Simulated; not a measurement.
**Al started on a P site in zincblende AlP, 64 atoms, charge +2**

All numbers come from an electronic-structure code (PAW, plane waves, no spin–orbit coupling) at the single k point (¼, ¼, ¼) without its symmetry partners. The atoms were relaxed with PBEsol in a fixed cell; other functionals are single points on those atoms unless said otherwise. The valence top and gap of the host come from its small cell on a dense mesh, with the band extrema sought between the mesh points, lined up by the mean potential, PBEsol gap 1.45 eV, HSE06 gap 2.28 eV. The charge correction uses an assumed dielectric constant of 9.8.

Relaxed structure:

```
Al P
1.0
    10.94000    0.00000    0.00000
     0.00000   10.94000    0.00000
     0.00000    0.00000   10.94000
Al P
33 31
Direct
  0.00037 0.00103 0.00064
  0.00189 0.00235 0.49890
  0.00232 0.49906 0.00238
  0.00192 0.50015 0.49986
  0.49821 0.00279 0.00233
  0.49914 0.00268 0.49972
  0.49917 0.50007 0.00224
  0.48275 0.48226 0.48154
  0.61111 0.61140 0.61336
  0.24840 0.24924 0.99813
  0.24546 0.24632 0.49676
  0.25041 0.75109 0.00019
  0.24924 0.74651 0.49810
  0.75042 0.25099 0.00046
  0.74586 0.24944 0.49793
  0.75072 0.75148 0.00593
  0.77132 0.77266 0.49107
  0.24834 0.99851 0.24883
  0.25045 0.00073 0.75073
  0.24566 0.49713 0.24618
  0.24921 0.49835 0.74594
  0.75043 0.00108 0.25069
  0.75064 0.00618 0.75091
  0.74587 0.49818 0.24883
  0.77181 0.49248 0.77294
  0.99786 0.24914 0.24884
  0.00016 0.25129 0.75072
  0.00031 0.75111 0.25084
  0.00532 0.75115 0.75074
  0.49616 0.24616 0.24575
  0.49744 0.24946 0.74591
  0.49739 0.74643 0.24880
  0.49360 0.77211 0.77184
  0.12468 0.12541 0.12499
  0.12391 0.12466 0.62513
  0.12425 0.62549 0.12446
  0.12488 0.62504 0.62462
  0.62466 0.12475 0.12430
  0.62435 0.12536 0.62459
  0.62434 0.62501 0.12491
  0.37293 0.37385 0.12281
  0.36782 0.36840 0.62246
  0.37554 0.87465 0.12493
  0.37682 0.87233 0.62213
  0.87408 0.37636 0.12488
  0.87144 0.37749 0.62187
  0.87605 0.87670 0.12764
  0.88137 0.88210 0.63200
  0.37292 0.12316 0.37342
  0.37568 0.12553 0.87419
  0.36785 0.62315 0.36804
  0.37675 0.62236 0.87187
  0.87404 0.12536 0.37624
  0.87599 0.12786 0.87612
  0.87168 0.62195 0.37670
  0.88226 0.63267 0.88268
  0.12233 0.37383 0.37350
  0.12497 0.37661 0.87404
  0.12490 0.87449 0.37632
  0.12694 0.87654 0.87604
  0.62284 0.36773 0.36728
  0.62120 0.37693 0.87220
  0.62100 0.87275 0.37631
  0.63218 0.88323 0.88288
```

Chemical potentials μ are those of reference phases of the elements at zero temperature by the same functional (the usual solids, diamond for C, grey Sn, and the molecules H2, N2, O2, F2, Cl2, Br2 and S8).

```csv
functional,E(defect) − E(host) − Σ nμ + q·E_VBM (eV),monopole (eV),alignment (eV),formation energy at E_F = VBM (eV),moment (μB),"wall time, shared host"
PBEsol,3.06,0.76,-0.29,3.53,0 (no spin),34 s on 7 threads of Neoverse-V2 (relaxation)
HSE06,2.81,0.76,-0.26,3.31,0 (no spin),2.6 min on 7 threads of Neoverse-V2
```

Q: How does the monopole term follow by hand for this cubic cell?

A: q²·α·e²/(4πε₀)/(2εL) with the Madelung constant α = 2.837 and e²/4πε₀ = 14.40 eV·Å: 4 × 2.837 × 14.40 / (2 × 9.8 × 10.940) = 0.76 eV.

HSE06 one-electron levels near the gap (the ten most localised at most), from the host's valence top, not corrected for the charge's images:

```
level (eV)  spin  filling  atoms sharing it  element of the atom with most weight
     -0.14  both     2.00              43.2                                spread
     -0.14  both     2.00              43.2                                spread
      0.50  both     2.00               7.4                                    Al
      1.51  both     0.00               7.5                                    Al
      1.53  both     0.00               7.4                                    Al
```

All elements are taken at their own reference at once; growth conditions shift these energies, within the limits that competing phases set.

One k point and a cell of this size can leave errors of several tenths of an eV in such numbers.
